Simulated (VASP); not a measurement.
# GaN: NMR shieldings and orbital susceptibility

GaN, F-43m (no. 216), 2 atoms in the cell. PBE, GIPAW shieldings; PAW potentials Ga_d, N (PBE set).

## Input

INCAR:
```
SYSTEM = GaN
  GGA = PE
  PREC = Accurate
  ENCUT = 1000
  EDIFF = 1E-9
  LREAL = .False.
  LASPH = .True.
  ALGO = Normal
  NELM = 120
  LWAVE = .False.
  LCHARG = .False.
  LCHIMAG = .True.
  LNMR_SYM_RED = .True.
  NLSPLINE = .True.
  ISMEAR = 0
  SIGMA = 0.01
  KPAR = 2
```

KPOINTS:
```
Automatic mesh
0
Gamma
  11 11 11
  0 0 0
```

POSCAR:
```
GaN
1.0
    0.0000000000      2.2535006075      2.2535006075
    2.2535006075      0.0000000000      2.2535006075
    2.2535006075      2.2535006075      0.0000000000
Ga N
1 1
Direct
    0.0000000000      0.0000000000      0.0000000000
    0.2500000000      0.2500000000      0.2500000000
```

Commands:
```
cat potpaw_PBE.64/Ga_d/POTCAR potpaw_PBE.64/N/POTCAR > POTCAR
mpirun -np 2 vasp_std > vasp.out
```

## Result

- Orbital susceptibility (1e-6 cm³ per mole of cells): -24.7

Absolute shieldings:

| Atoms | Isotropic (ppm) | Span (ppm) |
|---|---|---|
| Ga1 | 1358.1 | 0.0 |
| N1 | 116.5 | 0.0 |

Two forms of the response, pGv and vGv, give -24.7 and -22.2 x 10^-6 cm³/mol for the orbital susceptibility of the cell.

The shieldings include the G = 0 term, which follows from the susceptibility (pGv form unless LVGVAPPL = T).

Limits: The pGv and vGv forms of the susceptibility differ by more than 5 %, and the shieldings take over part of that uncertainty through the G = 0 term.

VASP 6.6.1 took 509 s on 2 cores (Intel Xeon Platinum 8488C (Sapphire Rapids)), a shared host.
